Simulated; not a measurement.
# Relaxation of MoN, part 2 of 2

Aim: in MoN, a borrowed structure type, volume estimated, relax cell and atoms, then read levels, charges and fields where it ends.

DFT, PBE, no spin polarisation, plane waves, PAW. Relaxing cell and atoms. Earlier steps stand in the parts before.

### 7 Summary of results

The summary covers parts 1 to 2.

```
                                                 quantity                                                                      value
                                                    moves                                                                          5
                                            energy gained                                                             363.9 meV/atom
                                             largest move                                                                     0.00 Å
                     space group (0.01 Å), before / after                                                              Fm-3m / Fm-3m
                                                     cell  a = 4.335 Å, b = 4.335 Å, c = 4.335 Å, α = 90.00°, β = 90.00°, γ = 90.00°
                                                   volume                                                    10.18 Å³/atom (+19.3 %)
                                      pressure at the end                                                                   0.00 GPa
           formation energy (elements from separate runs)                                                              -0.01 eV/atom
                                                character                                                                      metal
density of states, mean within 0.25 eV of the Fermi level                                                        6.6 per eV per cell
                                            Bader charges                                                        N -1.55, Mo +1.55 e
```

**Reading.** The volume grew by 19.3 %, and the atoms end where they began within the cell; the energy fell by 363.9 meV per atom. The run held to 192 symmetry operations, so a lower structure without them is not ruled out. It is a metal; within 0.25 eV of the Fermi level the density of states averages 6.6 per eV per cell, mostly Mo d (86 %). Against the elements' reference phases (N2 molecule, Mo bcc; separate runs with the same functional) the formation energy is -0.01 eV per atom, too near zero to call. By Bader's partition Mo gives up most (+1.55 e) and N takes most (-1.55 e).

Time and hardware: the run behind this (8 atoms in its input) took 30 s (wall time) on 2 threads of Intel Xeon 6975P-C (Granite Rapids). The command was `dft run input.yaml --threads 2 --pin off --max-ram 3584MiB --backend cpu --events-out ev --progress --plain --runs-dir out`. The host was shared with other jobs. The program was a development build.
